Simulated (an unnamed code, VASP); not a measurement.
## One calculation of HgS, two programs

INCAR

```
SYSTEM = HgS
PREC = Accurate
ENCUT = 520
EDIFF = 1E-6
ISMEAR = -1
SIGMA = 0.15
LREAL = .FALSE.
LASPH = .TRUE.
NELM = 60
ALGO = Fast
ISIF = 2
LWAVE = .FALSE.
LCHARG = .FALSE.
NBANDS = 16
```

KPOINTS

```
regular mesh
0
G
  14 14 14
  0 0 0
```

POSCAR

```
HgS
1.0
    0.0000000000      2.7336000000      2.7336000000
    2.7336000000      0.0000000000      2.7336000000
    2.7336000000      2.7336000000      0.0000000000
Hg S
1 1
Direct
    0.0000000000      0.0000000000      0.0000000000
    0.5000000000      0.5000000000      0.5000000000
```

Input for the unnamed code:

```yaml
crystal:
  lattice:
    - [0.0, 2.7336, 2.7336]
    - [2.7336, 0.0, 2.7336]
    - [2.7336, 2.7336, 0.0]
  atoms:
    - { symbol: Hg, position: [0.0, 0.0, 0.0] }
    - { symbol: S, position: [0.5, 0.5, 0.5] }
basis:
  ecutwfc: 420
kpoints:
  mp_grid: { grid: [14, 14, 14] }
hamiltonian:
  xc: lda
scf:
  occupations: { method: fermi_dirac, width: 0.15 }
output:
  forces: true
  stress: true
  eigenvalues: true
```

Alike in both runs: task single point; functional LDA; k mesh 14 × 14 × 14; occupations fermi-dirac, width 0.15 eV; no spin polarisation.

|  | VASP | unnamed code |
| --- | --- | --- |
| version | VASP 6.6.1 | unnamed code |
| potentials or method | VASP PAW LDA potentials, release 64 (Hg, S) | scalar-relativistic, plane waves, PAW |
| plane-wave cutoff (eV) | 520 | 420 |
| valence electrons in the cell | 18 | 26 |

The unnamed code gave:

- gap on the k mesh at the Fermi level (eV): none
- pressure (GPa): -3.0

Q: Which values does VASP return?

A: gap on the k mesh at the Fermi level (eV): none; pressure (GPa): -2.3.

A gap of «none» marks a metal or a gap that the smearing closes. The two sets of potentials don't hold the same shells in valence.

Spin-orbit coupling is left out, which matters for the levels of Hg.

Time and hardware:

- unnamed code: 6 s of wall time on 1 thread of an Arm Neoverse N1, started by `dft run input.yaml --threads 1 --pin off --max-ram 1228MiB --backend cpu --events-out ev --progress --plain --runs-dir out`.

Each time is that of a single run on a shared host, so it is rough. A run may also have computed things that aren't shown. The unnamed code was a development build. These times show the scale of the cost.
